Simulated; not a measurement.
Method: DFT PBE, scalar-relativistic, plane waves, PAW. Settings: cutoff 420 eV, Γ-centred meshes spaced at most about 0.3 Å⁻¹, and about 0.25 Å⁻¹ or finer for metals (2π included), Gaussian smearing. No spin polarisation.

Temperature and zero-point effects are left out.

Compare these two cells of Cs₂Ca₂Y₃N₂, each relaxed at this level.

A.

```
CELL_PARAMETERS angstrom
7.23066 0.00000 0.00000
-3.61533 6.26194 0.00000
0.00000 0.00000 8.03916
ATOMIC_POSITIONS crystal
Cs 0.33333 0.66667 0.57805
Cs 0.66667 0.33333 0.57805
Ca 0.00000 0.00000 0.86008
Ca 0.00000 0.00000 0.30334
Y 0.50000 0.00000 0.05352
Y 0.00000 0.50000 0.05352
Y 0.50000 0.50000 0.05352
N 0.33333 0.66667 0.96436
N 0.66667 0.33333 0.96436
```

B.

```
CELL_PARAMETERS angstrom
3.65304 0.00000 0.00000
-1.82652 3.16362 0.00000
0.00000 0.00000 24.53902
ATOMIC_POSITIONS crystal
Cs 0.00000 0.00000 0.22767
Cs 0.00000 0.00000 0.77233
Ca 0.33333 0.66667 0.93294
Ca 0.66667 0.33333 0.06706
Y 0.33333 0.66667 0.39256
Y 0.66667 0.33333 0.60744
Y 0.00000 0.00000 0.50000
N 0.33333 0.66667 0.55961
N 0.66667 0.33333 0.44039
```

Question: Which form is favoured at zero pressure, and by what margin per atom?

Answer: B is lower, by 164 meV/atom. A has space group P6mm (No. 183), 40.4 Å³/atom and no gap on its mesh; B has space group P-3m1 (No. 164), 31.5 Å³/atom and no gap. Counting Ca, Cs or Y atoms around N (for each partner element, those within 1.25 times its shortest distance or 1.15 times the sum of covalent radii, where it is the nearest in units of that sum or under 1.3; a plus sign parts groups by distance over the sum of covalent radii), A has N 3+1 and B has N 6. The denser one is the lower, and pressure would at first widen the difference. In A, around Cs lie 1 N at 3.11 Å, 3 Cs at 4.17 Å, 3 Y at 4.36 Å, 3 Y at 4.71 Å and 6 Ca at 4.72–4.75 Å; Ca on its first site is surrounded by 1 Ca at 3.56 Å and 6 Y at 3.94 Å; around Y lie 2 N at 2.21 Å, 4 Y at 3.62 Å, 4 Ca at 3.94–4.14 Å, 2 Cs at 4.36 Å and 2 Cs at 4.71 Å; around N lie 3 Y at 2.21 Å and 1 Cs at 3.11 Å; 1 more site not described. In B, Cs has 6 Cs at 3.65 Å, 3 Ca at 4.47 Å and 3 Y at 4.56 Å; Ca has 6 Ca at 3.65 Å, 3 Ca at 3.91 Å and 3 Cs at 4.47 Å; Y on a site of symmetry 3m has 3 N at 2.41 Å, 3 Y at 3.38 Å, 6 Y at 3.65 Å, 1 N at 4.10 Å, 3 N at 4.38 Å and 3 Cs at 4.56 Å; around N lie 3 Y at 2.41 Å and 3 Y at 2.57 Å; 1 more site not described. Both come from invented guesses.

A magnetic state wasn't ruled out in cells without spin, among them P6mm, P-3m1. Cells relaxed within their symmetry can be saddle points.
